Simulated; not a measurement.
**From a trial cell to the properties of LuSe (zincblende structure)**

The computed numbers are results of r²SCAN, scalar-relativistic (no spin polarisation) in a plane-wave PAW code at 500 eV, Γ-centred 10×10×10 mesh, 0.05 eV Gaussian smearing. The datasets are the program's generated set soft_2.

The start was a prototype's sites filled with these elements. The Crystallography Open Database lists the compound in space group Fm-3m (rock salt), so this is a trial structure.

The first cell:

```
CELL_PARAMETERS angstrom
0.00000 3.08367 3.08367
3.08367 0.00000 3.08367
3.08367 3.08367 0.00000
ATOMIC_POSITIONS crystal
Lu 0.00000 0.00000 0.00000
Se 0.25000 0.25000 0.25000
```

The first steps of the search for zero pressure:

| run | level | k-mesh | kind | V (Å³/atom) | P (GPa) | gap on the mesh (eV) |
| --- | --- | --- | --- | --- | --- | --- |
| 1 | PBE, 420 eV | 6×6×6 | fixed cell | 29.32 | 2.3 | metal |

**Question.** At which volume does r²SCAN reach zero pressure?

**Answer.** 29.94 Å³/atom, about 2.1 % over the start.

The steps that followed:

| run | level | k-mesh | kind | V (Å³/atom) | P (GPa) | E − E(final) (meV/atom) | gap on the mesh (eV) |
| --- | --- | --- | --- | --- | --- | --- | --- |
| 2 | PBE, 420 eV | 6×6×6 | fixed cell | 29.76 | 1.4 | – | metal |
| 3 | PBE, 420 eV | 6×6×6 | fixed cell | 30.62 | -0.2 | – | metal |
| 4 | r²SCAN | 10×10×10 | fixed cell | 30.62 | -1.3 | 2.9 | metal |
| 5 | r²SCAN | 10×10×10 | fixed cell | 30.35 | -0.8 | 1.1 | metal |
| 6 | r²SCAN | 10×10×10 | fixed cell | 29.94 | 0.0 | 0.0 | metal |

Cell and atoms are those of this level's equilibrium.

The final structure (symmetry read at 0.01 Å). It takes space group F-43m (No. 216, cubic). Conventional cell: a = 6.210 Å, b = 6.210 Å, c = 6.210 Å, α = 90.00°, β = 90.00°, γ = 90.00°. Around Lu (site symmetry -43m) lie 4 Se at 2.69 Å. Se (site symmetry -43m) has 4 Lu at 2.69 Å as nearest neighbours. (Neighbours are counted to 15 % beyond the shortest distance.)

```json
{"atom": "Lu", "site": "4a", "symmetry": "-43m", "x": "0.0000", "y": "0.0000", "z": "0.0000"}
{"atom": "Se", "site": "4d", "symmetry": "-43m", "x": "0.2500", "y": "0.2500", "z": "0.7500"}
```

At the final geometry the gap, band path included, is zero (metallic). The equation of state gives B0 = 62 GPa. Against the elements' standard states, run alike and uncorrected, the formation energy is -1.41 eV/atom. The runs in the table took roughly 1.1 core-minutes.

**What lies behind the numbers.**

With 41 valence electrons in the calculation's cell and no magnetic order, the bands, two electrons each, can't all be full or empty: band theory demands a metal. (Only strong correlation, outside this picture, could make a Mott insulator of it.) A formal count (Lu³⁺, Se²⁻) leaves 1 electron a formula unit beyond the anions' closed shells. It goes into the bands above the anion p states, which fits the metal found.

Spin–orbit coupling, which matters for such heavy elements, is left out. Spin polarisation wasn't tried.
